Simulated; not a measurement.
## 5 guesses for Zn2GeN3 and where they end

Theory: DFT PBE, scalar-relativistic, plane waves, PAW. All cells share a 420 eV cutoff and Γ-centred k meshes spaced at most about 0.3 Å⁻¹ (about 0.25 or finer for metals, 2π included). No spin polarisation in the final relaxations.

Each guess was relaxed in cell and atoms at zero pressure, within the symmetry of its start. Temperature and zero-point effects are left out. Coordination counts N atoms around Ge and Zn (those within 1.25 times the shortest such distance or 1.15 times the sum of covalent radii; the shortest distance is added where it is long for a bond).

```
guess      made from  start group  V start (Å³/atom)  end group  V end (Å³/atom)  coordination at the end  gap on mesh (eV)  E over the lowest end (meV/atom)
    1  CeAl2Cu3 type         Cmmm               12.9       Cmmm             12.6               Zn 4, Ge 2                 0                               649
    2  Sc2AlCo3 type         R-3m               13.5          ?                ?                        ?                 ?                                 ?
    3   Li2PrO3 type         Cmmm               12.4       Cmmm             10.6               Zn 5, Ge 6                 0                                 0
    4  Sn2GeTe3 type        P-3m1               13.8      P-3m1             10.0               Zn 6, Ge 6                 0                                44
    5   LaB2Ru3 type       P6/mmm               12.5     P6/mmm             11.9   Zn 6, Ge 12 from 3.0 Å                 0                               948
```

Guess 2 as it starts:

```
CELL_PARAMETERS angstrom
2.50272 1.44495 3.73194
-2.50272 1.44495 3.73194
0.00000 -2.88989 3.73194
ATOMIC_POSITIONS crystal
Zn 0.62707 0.62707 0.62707
Zn 0.37293 0.37293 0.37293
Ge 0.00000 0.00000 0.00000
N 0.00000 0.50000 0.00000
N 0.50000 0.00000 0.00000
N 0.00000 0.00000 0.50000
```

**Question.** Fill in the missing row: what does this guess relax into, and where does it rank?

**Answer.** It ends in space group R-3m (No. 166), with a = 5.452 Å, c = 7.822 Å, 11.2 Å³/atom and no gap. It lies 0.62 eV/atom over the lowest end, above guess 4 and below guess 1. Counting N atoms around Ge and Zn, this end has Zn 3, Ge 6 and the lowest (guess 3) has Zn 5, Ge 6.

```cif
data_structure
_symmetry_space_group_name_H-M 'R-3m:H'
_symmetry_Int_Tables_number 166
_cell_length_a 5.4523
_cell_length_b 5.4523
_cell_length_c 7.8221
_cell_angle_alpha 90.000
_cell_angle_beta 90.000
_cell_angle_gamma 120.000
_cell_volume 201.37
loop_
_atom_site_label
_atom_site_type_symbol
_atom_site_symmetry_multiplicity
_atom_site_Wyckoff_symbol
_atom_site_fract_x
_atom_site_fract_y
_atom_site_fract_z
_atom_site_occupancy
Zn1 Zn 6 c 0.33333 0.66667 0.32453 1
Ge1 Ge 3 a 0.00000 0.00000 0.00000 1
N1 N 9 d 0.83333 0.16667 0.16667 1
```

Formation energies are uncorrected and refer to the elements' standard structures at the same level (N₂ as a molecule).

**Question.** Is the lowest end bound against the elements?

**Answer.** No: its formation energy is +0.38 eV/atom. A positive value: parting into the elements would lower its energy.

In Cmmm at 10.6 Å³/atom, P-3m1, R-3m, Cmmm at 12.6 Å³/atom, P6/mmm an odd number of electrons in the primitive cell allows no gap without spin; a larger cell or a magnetic state could open one. A magnetic state wasn't ruled out in cells without spin, among them R-3m. Cells relaxed within their symmetry can be saddle points. A lower structure may well exist outside this small set. Some types were kept out of the candidates beforehand, so the set may lack a known form.

Run times: 5 of the runs behind this (PBE cell relaxation; inputs of 6 atoms) needed 37 s to 1.8 min of wall time each (median 64 s), on one thread of Intel Xeon 6975P-C (Granite Rapids). Launch command: `dft run input.yaml --threads 1 --pin off --max-ram 2560MiB --backend cpu --events-out ev --progress --plain --runs-dir out`. The hosts were shared, and the program was a development build.
